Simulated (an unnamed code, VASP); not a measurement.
LiF in VASP and in the unnamed code

```
Li F
1.0
     2.47042    0.00000    0.00000
    -1.23521    2.13944    0.00000
     0.00000    0.00000    2.40512
Li F
1 1
Cartesian
  0.0000 1.4263 1.2026
  1.2352 0.7131 0.0000
```

Alike in both runs: task relaxation of cell and atoms; functional PBE; k mesh 9 × 9 × 8; occupations gaussian, width 0.1 eV; no spin polarisation.

|  | VASP | unnamed code |
| --- | --- | --- |
| version | VASP 6.6.1 | unnamed code |
| potentials or method | VASP PAW PBE potentials, release 64 (Li_sv, F) | scalar-relativistic, plane waves, PAW |
| plane-wave cutoff (eV) | 600 | 420 |
| valence electrons in the cell | 10 | 10 |

```tsv
	VASP	unnamed code	unnamed code less VASP
gap on the k mesh at the Fermi level, each at its own relaxed structure (eV)	7.86	7.78	-0.074
relaxed volume (Å³/atom)	8.66	8.72	+0.064
relaxed cell length with the largest relative difference (Å)	2.791	2.800	+0.0092
energy change over the relaxation (meV/atom)	-225	-233	-7.9
```

Caveats: the cutoff is under 1.25 times the usual one of these potentials, so pressure, stress and relaxed cells hold a basis-set (Pulay) error (VASP); the volume moved by over 15 % (VASP); an odd mesh through Γ misses points on the zone boundary, where band edges often lie. PBE gaps usually lie below the measured ones, often by a third to a half.

Time and hardware:

|  | VASP | unnamed code |
| --- | --- | --- |
| wall time | not given | 13 s |
| run on | 1 core | 1 thread |
| processor | Intel Xeon 6975P-C (Granite Rapids) | Arm Neoverse V1 |
| launch command | `mpirun -np 1 vasp_std > vasp.out` | `dft run input.yaml --threads 1 --pin off --max-ram 2048MiB --backend cpu --events-out ev --progress --plain --runs-dir out` |

Each run was timed once on a host shared with other jobs, which can slow it. The unnamed code's time covers its whole relaxation, of 10 steps. The unnamed code was a development build. These times show the scale of the cost.
